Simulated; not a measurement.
# A free layer of SiC

The task here is to estimate one member of a computed series from the others.

Program: an electronic-structure code. Level of theory: DFT PBE+D3(BJ), scalar-relativistic, plane waves, PAW. These are calculated values, not measurements.

### Starting point

The structure is trigonal, space group P3m1 (No. 156). Conventional cell: a = 3.173 Å, b = 3.173 Å, c = 28.000 Å, α = 90.00°, β = 90.00°, γ = 120.00°. C (site symmetry 3m) has 3 Si at 1.87 Å as nearest neighbours. Around Si (site symmetry 3m) lie 3 C at 1.87 Å.

Structure file:

```xyz
2
Lattice="3.1735 0.0000 0.0000 -1.5867 2.7483 0.0000 0.0000 0.0000 28.0000" Properties=species:S:1:pos:R:3 pbc="T T T"
C     0.0000    1.8322   14.1870
Si    1.5867    0.9161   13.8130
```

Set-up of the first run:

The sheet is isolated along c: the input cuts the Coulomb interaction between periodic copies.

The input, input.yaml:

```yaml
crystal:
  lattice:
    - [3.173495234, 0.0, 0.0]
    - [-1.586747617, 2.7483274914, 0.0]
    - [0.0, 0.0, 28.0]
  atoms:
    - { symbol: C, position: [0.3333333333, 0.6666666667, 0.5066785714] }
    - { symbol: Si, position: [0.6666666667, 0.3333333333, 0.4933214286] }
  periodic: [true, true, false]
basis:
  ecutwfc: 420
kpoints:
  mp_grid: { grid: [6, 6, 1] }
hamiltonian:
  xc: pbe
  dispersion: d3bj
scf:
  occupations: { method: gaussian, width: 0.1 }
output:
  forces: true
  stress: true
  eigenvalues: true
```

Among the steps run: Quick check of gap and forces; Coarse relaxation; Relaxing the plane's vectors and the atoms; Electronic structure of the layer; Biaxial strain: +2 %; -2 % Biaxial strain; +4 % Biaxial strain; Biaxial strain: -4 %; Biaxial strain: +7 %.

One table of the session follows, with a row left open; its other results are not shown here.

It belongs to the step «The sheet under biaxial strain». 

```
strain (%)  energy (meV/cell)
        -4              216.1
        -2               50.8
         0                0.0
        +2                  ?
        +4              165.5
        +7              464.4
```

Q: Estimate the row for strain (%) = +2 from the others.

Worked estimate for «energy (meV/cell)». A straight line through the neighbours (0, 0.0) and (4, 165.5) gives 0.0 + (165.5 − 0.0) × (2 − 0) / (4 − 0) = 82.8; a parabola fitted to 4 rows on both sides gives 46.4.

As computed: energy (meV/cell): 44.3. In «energy (meV/cell)» the line misses by +38.5 and the parabola by +2.1.

Caveats from the session: Atoms relax at each strain within the cell's symmetry; the sheet stays flat, and buckling was not tested. Warnings in the runs' records: stress scf threshold loose, structure snapped to symmetry.

Wall time of the runs with 2 atoms in the input, where recorded: PBE+D3(BJ) relaxation (5 runs), 7.3 to 8 s each; PBE+D3(BJ) cell relaxation (2 runs), 9.1 to 40 s each; PBE+D3(BJ) single point (2 runs), 2.4 to 68 s each. They ran on one thread (processor not recorded). Each time covers all that its run computed. The program was a development build.
